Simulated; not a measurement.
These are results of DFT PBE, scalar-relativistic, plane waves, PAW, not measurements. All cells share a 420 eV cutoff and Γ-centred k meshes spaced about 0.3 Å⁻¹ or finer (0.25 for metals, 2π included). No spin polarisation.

These are static total energies at zero pressure.

Two relaxed structures of Te2Mo2Pt:

A.

```
CELL_PARAMETERS angstrom
7.08386 0.00000 0.00000
0.00000 7.08386 0.00000
0.00000 0.00000 3.88322
ATOMIC_POSITIONS crystal
Te 0.66262 0.16262 0.50000
Te 0.33738 0.83738 0.50000
Te 0.16262 0.33738 0.50000
Te 0.83738 0.66262 0.50000
Mo 0.13001 0.63001 0.00000
Mo 0.86999 0.36999 0.00000
Mo 0.63001 0.86999 0.00000
Mo 0.36999 0.13001 0.00000
Pt 0.00000 0.00000 0.00000
Pt 0.50000 0.50000 0.00000
```

B.

```
CELL_PARAMETERS angstrom
4.08454 0.00000 0.00000
-2.04227 3.53731 0.00000
0.00000 0.00000 8.97185
ATOMIC_POSITIONS crystal
Te 0.66667 0.33333 0.80568
Te 0.66667 0.33333 0.19432
Mo 0.00000 0.00000 0.36220
Mo 0.00000 0.00000 0.63780
Pt 0.66667 0.33333 0.50000
```

Question: Which form is favoured at zero pressure, and by what margin per atom?

Answer: B is lower, by 231 meV/atom. A has space group P4/mbm (No. 127), 19.5 Å³/atom and no gap on its mesh; B has space group P-6m2 (No. 187), 25.9 Å³/atom and no gap. Counting Te atoms around Mo and Pt (those within 1.25 times the shortest such distance or 1.15 times the sum of covalent radii, 1.27 where that leaves under three; the shortest distance is added where it exceeds 1.18 times the sum of covalent radii), A has Mo 6, Pt 8 from 3.3 Å and B has Mo 3, Pt 2. The lower one is the more open, so pressure narrows the difference. Even the lower one lies +0.07 eV/atom against the reference forms of the elements (uncorrected), so neither is stable at this level. Both come from trial cells of a structure search.

These runs have no spin–orbit coupling, which can matter for Pt and Te. Trial moments fell under 0.15 μB along the way in P4/mbm and P-6m2; another start might hold them. Cells relaxed within their symmetry can be saddle points.

Wall times, where recorded: PBE single point (2 runs, 5 to 10 atoms), 34 to 95 s each on one thread; PBE cell relaxation (2 runs, 5 to 10 atoms), 2.8 to 5.6 min each on one thread; PBE phonon run, 9.3 min on 3 threads. They ran on Arm Neoverse V2. Launch command of the longest: `dft run input.yaml --threads 3 --pin off --max-ram 7680MiB --backend cpu --events-out ev --progress --plain --runs-dir out`. The times give a sense of scale, and aren't a controlled comparison. The hosts were shared with other jobs. The program was a development build.
